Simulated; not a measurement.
## Equation of state of carbon, diamond

Level of theory: DFT, BLYP, plane waves (420 eV) with PAW, scalar-relativistic. The PAW files were generated under PBE, with cores re-solved for the functional.

The cell is scaled uniformly from the relaxed one, with fractional coordinates and shape fixed. Energies are extrapolated to zero smearing, pressures are those at the given smearing. Magnetic state: spin not included.

```json
{"V (Å³/atom)": "5.121", "E − E₀ (meV/atom)": "130.0", "P (GPa)": "65.90"}
{"V (Å³/atom)": "5.354", "E − E₀ (meV/atom)": "53.9", "P (GPa)": "39.60"}
{"V (Å³/atom)": "5.587", "E − E₀ (meV/atom)": "12.6", "P (GPa)": "17.92"}
{"V (Å³/atom)": "5.820", "E − E₀ (meV/atom)": "0.0", "P (GPa)": "0.00"}
{"V (Å³/atom)": "6.052", "E − E₀ (meV/atom)": "11.1", "P (GPa)": "-14.80"}
{"V (Å³/atom)": "6.285", "E − E₀ (meV/atom)": "41.7", "P (GPa)": "-27.02"}
{"V (Å³/atom)": "6.518", "E − E₀ (meV/atom)": "88.5", "P (GPa)": "-37.10"}
```

(1) Fit a third-order Birch-Murnaghan equation.

Results:

(1) V₀ = 5.82 Å³/atom, B₀ = 406 GPa, B₀′ = 3.8.

Timing: 7 timed runs behind this (BLYP equation of state; inputs of 2 atoms) needed 0.63 to 1.2 s of wall time each (median 0.66 s), on 2 threads of Arm Neoverse N1. The hosts were shared, and the program was a development build.
